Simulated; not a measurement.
The calculation used DFT PBE, scalar-relativistic, plane waves, PAW. Cutoff 420 eV, Γ-centred meshes of about 0.25 Å⁻¹ or finer for metals and 0.3 Å⁻¹ for insulators (2π included), Gaussian smearing. No spin polarisation.

These are static total energies at zero pressure.

Two relaxed structures of Zn2SnN:

A. Space group P3m1 (No. 156), trigonal, a = 3.331 Å, c = 7.612 Å. Zn on its first site has 1 N at 1.93 Å and 3 Sn at 2.95 Å; Zn on its second site has 3 N at 1.96 Å, 3 Zn at 3.00 Å and 1 Sn at 3.08 Å; around Sn lie 4 Zn at 2.95–3.08 Å and 6 Sn at 3.33 Å; around N lie 4 Zn at 1.93–1.96 Å.

B. Space group P-4m2 (No. 115), tetragonal, a = 3.353 Å, c = 6.613 Å. Around Zn lie 2 N at 1.94 Å and 2 Sn at 2.88 Å; Sn is surrounded by 4 Zn at 2.88 Å and 4 Sn at 3.35 Å; around N lie 4 Zn at 1.94 Å.

Task: Which would you expect to be lower, and how large is the difference?

Result: B is lower, by 27 meV/atom. A has space group P3m1 (No. 156), 18.3 Å³/atom and no gap on its mesh; B has space group P-4m2 (No. 115), 18.6 Å³/atom and no gap. Even the lower one lies +0.19 eV/atom against the reference forms of the elements (uncorrected), so neither is stable at this level. Both come from trial cells of a structure search.

The k mesh leaves some 4 meV/atom of noise in the energy of each metallic cell. In P3m1, P-4m2 an odd number of electrons in the primitive cell allows no gap without spin; a larger cell or a magnetic state could open one. With atoms moved at random, A and B came back.

Wall time of the runs, where recorded: PBE cell relaxation (2 runs, 4 atoms), 65 to 92 s each on one thread; PBE phonon run, 4.2 min on 3 threads. They ran on Arm Neoverse V1. Launch command of the longest: `dft run input.yaml --threads 3 --pin off --max-ram 7680MiB --backend cpu --events-out ev --progress --plain --runs-dir out`. Each time covers all that its run computed. The hosts were shared, and the program was a development build.
